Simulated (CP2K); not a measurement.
Crystal: RuN.

```
CELL_PARAMETERS angstrom
3.18882 0.00000 0.00000
1.59441 2.76160 0.00000
1.59441 0.92053 2.60366
ATOMIC_POSITIONS crystal
Ru 0.50000 0.50000 0.50000
N 0.00000 0.00000 0.00000
```

The cell comes from a database or a generator and needn't be the stable form of this composition.

Base run:

```yaml
Program: CP2K 2026.2
Functional: PBEsol
Potentials_or_basis: POTENTIAL_UZH Ru GTH-PBE-q16, N GTH-PBE-q5; TZVP-MOLOPT-PBE-GTH basis
Density_cutoff: 9184 eV
k_mesh: 10 × 10 × 10
Occupations: fermi-dirac, width 0.05 eV
Spin: no spin polarisation
```

Its results: band gap on the k mesh none (metal or under the smearing width); pressure -36.9 GPa.

The run is repeated on the same cell with these changes: functional from PBEsol to PBE. What comes out?

Band gap on the k mesh none (metal or under the smearing width); pressure -28.5 GPa.

PBE binds less tightly than PBEsol, so the same cell stands under more pressure.

Caveats: the pressure on the cell as given is tens of GPa; the basis of atomic orbitals isn't converged, which shifts pressures, moduli and gaps; the potentials were made for another functional, which shifts forces and pressure (some runs).

Wall time of the runs with 2 atoms in the input: PBE single point, 63 s; PBEsol band structure, 65 s. They ran on one thread of Arm Neoverse V2. Launch command of the longer: `OMP_NUM_THREADS=1 cp2k.psmp -i run_bands.inp -o run_bands.out`. This isn't a like-for-like benchmark. The hosts were shared with other jobs, which can slow a run.
